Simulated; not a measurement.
Computed with DFT PBE, scalar-relativistic, plane waves, PAW, and for the lanthanide a 4f-in-core norm-conserving potential. Settings: cutoff 690 eV, Γ-centred meshes spaced at most about 0.3 Å⁻¹, and about 0.25 Å⁻¹ or finer for metals (2π included), Gaussian smearing. No spin polarisation.

Temperature and zero-point effects are left out.

Question: Order these relaxed structures of Ho3N by energy, lowest first, with the energy over the lowest of them.
A.

```cif
data_structure
_symmetry_space_group_name_H-M 'P3m1'
_symmetry_Int_Tables_number 156
_cell_length_a 3.5915
_cell_length_b 3.5915
_cell_length_c 9.2295
_cell_angle_alpha 90.000
_cell_angle_beta 90.000
_cell_angle_gamma 120.000
_cell_volume 103.10
loop_
_atom_site_label
_atom_site_type_symbol
_atom_site_symmetry_multiplicity
_atom_site_Wyckoff_symbol
_atom_site_fract_x
_atom_site_fract_y
_atom_site_fract_z
_atom_site_occupancy
Ho1 Ho 1 c 0.66667 0.33333 0.47586 1
Ho2 Ho 1 a 0.00000 0.00000 0.80027 1
Ho3 Ho 1 b 0.33333 0.66667 0.10813 1
N1 N 1 a 0.00000 0.00000 0.56437 1
```

B.

```cif
data_structure
_symmetry_space_group_name_H-M 'P6_3/mcm'
_symmetry_Int_Tables_number 193
_cell_length_a 6.1677
_cell_length_b 6.1677
_cell_length_c 5.8605
_cell_angle_alpha 90.000
_cell_angle_beta 90.000
_cell_angle_gamma 120.000
_cell_volume 193.07
loop_
_atom_site_label
_atom_site_type_symbol
_atom_site_symmetry_multiplicity
_atom_site_Wyckoff_symbol
_atom_site_fract_x
_atom_site_fract_y
_atom_site_fract_z
_atom_site_occupancy
Ho1 Ho 6 g 0.00000 0.69462 0.75000 1
N1 N 2 b 0.00000 0.00000 0.50000 1
```

Answer: B (0 meV/atom), A (44 meV/atom). Forms: B P6_3/mcm; A P3m1. Counting Ho atoms around N (those within 1.25 times the shortest such distance or 1.15 times the sum of covalent radii): B has N 6; A has N 4. Both come from invented guesses. The lowest form computed isn't among them: it has space group I4/mmm (No. 139), 22.2 Å³/atom and lies 29 meV/atom below the best shown.

Cells relaxed within their symmetry can be saddle points. Some structure types and database cells were kept out of the candidates from the start, so a known form may be missing.

The lanthanide is trivalent by construction, without f bands, f moments or other valences.
